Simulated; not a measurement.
This guess for NbMo₃S₈ is about to be relaxed.

```xyz
12
Lattice="3.4490 0.0000 0.0000 -1.7245 2.9869 0.0000 0.0000 0.0000 25.1423" Properties=species:S:1:pos:R:3 pbc="T T T"
Nb    0.0000    0.0000    0.0000
Mo    0.0000    0.0000   18.8568
Mo    0.0000    0.0000    6.2856
Mo    0.0000    0.0000   12.5712
S     0.0000    1.9913   20.4062
S     0.0000    1.9913    1.5495
S     0.0000    1.9913    7.8351
S     0.0000    1.9913   14.1206
S     1.7245    0.9956   23.5929
S     1.7245    0.9956    4.7361
S     1.7245    0.9956   11.0217
S     1.7245    0.9956   17.3073
```

Method: DFT PBE, scalar-relativistic, plane waves, PAW. Cutoff 420 eV, Gaussian smearing, Γ-centred meshes. Cell and atoms relax first on a coarse mesh and then on a finer one. In between, the cell is made exact in the group found at 0.06 Å. In metals the finer mesh still leaves noise of several meV/atom or more. The steps can't lower the symmetry of their start, moments included. Collinear spin, starting moments 0 1 1 -1 0 0 0 0 0 0 0 0 μB in the order of the atoms; they died out on the coarse mesh, so the last step has no spin.

A guess keeps its type if space group and coordination stay and the shape of the cell changes little (axis ratios within about 15 %, angles within 6°); the volume may change.

Question: Does it keep its structure type, or change into something else?

Answer: It keeps its type. The symmetry stays P-3m1 (No. 164). The volume per atom shrinks by 5.4 %, from 21.6 to 20.4 Å³. The shortest distance goes from 2.52 Å (Mo–S and Nb–S) to 2.44 Å (Mo–S). The ratio c/a of the conventional cell changes by a factor of 1.12. Counting neighbours within 15 % of an atom's shortest distance, the start has Mo 6, Nb 6, S 3 and the end Mo 6, Nb 6, S 3.

The zero of energy is the elements' standard structures at the same level; no fitted shifts are applied.

Question: At what energy does it end?

Answer: −0.70 eV/atom. It lies below the elements, which doesn't yet make it stable against other compounds or structures.

The last run used a 12×12×2 mesh (in the run's order of axes) for its 12-atom cell and Gaussian smearing of 0.10 eV. No dispersion correction is applied, so the spacing and binding between layers, chains or molecules are poorly described. An odd number of electrons in the primitive cell allows no gap without spin; a larger cell or a magnetic state could open one. The reference form of S is held partly by dispersion forces, which this level lacks. A structure relaxed within its symmetry needn't be a true minimum.

Wall times with 12 atoms in the input, where recorded: PBE single point, 17 s; PBE cell relaxation (2 runs), 79 to 86 s each. They ran on 4 threads of Intel Xeon at 2.5 GHz (Skylake/Cascade Lake). Launch command: `dft run input.yaml --threads 4 --pin off --max-ram 8192MiB --backend cpu --events-out ev --progress --plain --runs-dir out`. Each time covers all that its run computed. The hosts were shared, and the program was a development build.
